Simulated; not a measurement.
A relaxed cell of Li₃In₂ is given with its symmetry left out. The cell was found from a structure generator's guess, not taken from experiment.

Level of theory: DFT PBE, scalar-relativistic, plane waves, PAW. Cutoff 420 eV, Γ-centred mesh, Gaussian smearing, no spin polarisation.

```
CELL_PARAMETERS angstrom
5.12368 0.00000 0.00000
0.00000 5.12368 0.00000
0.00000 0.00000 5.12368
ATOMIC_POSITIONS crystal
Li 0.50000 0.00000 0.00000
Li 0.00000 0.50000 0.00000
Li 0.00000 0.00000 0.50000
In 0.00000 0.00000 0.00000
In 0.50000 0.50000 0.50000
```

The zero of energy is the elements' standard structures at the same level; no fitted shifts are applied.

Question: Find its symmetry and describe it.

Answer: Pm-3m (No. 221). Conventional cell: a = 5.124 Å. Li is surrounded by 2 In at 2.56 Å, 4 In at 3.62 Å and 8 Li at 3.62 Å; In on its first site is surrounded by 6 Li at 2.56 Å; In on its second site is surrounded by 12 Li at 3.62 Å.

Question: How far does it lie from the elements in energy?

Answer: +0.16 eV/atom. It can't be a ground state, since the elements alone are lower.

Question: Is it a metal?

Answer: Yes, bands cross the Fermi level on the 8×8×8 mesh.

The last run used an 8×8×8 mesh for its 5-atom cell and Gaussian smearing of 0.10 eV. Symmetry constrained the relaxation, so the result can be a saddle point.

Wall times with 5 atoms in the input, where recorded: PBE single point, 1.4 s; PBE cell relaxation (2 runs), 7.6 to 18 s each. They ran on one thread of Arm Neoverse V2. Launch command: `dft run input.yaml --threads 1 --pin off --max-ram 2048MiB --backend cpu --events-out ev --progress --plain --runs-dir out`. This isn't a like-for-like benchmark. The hosts were shared with other jobs. The program was a development build.
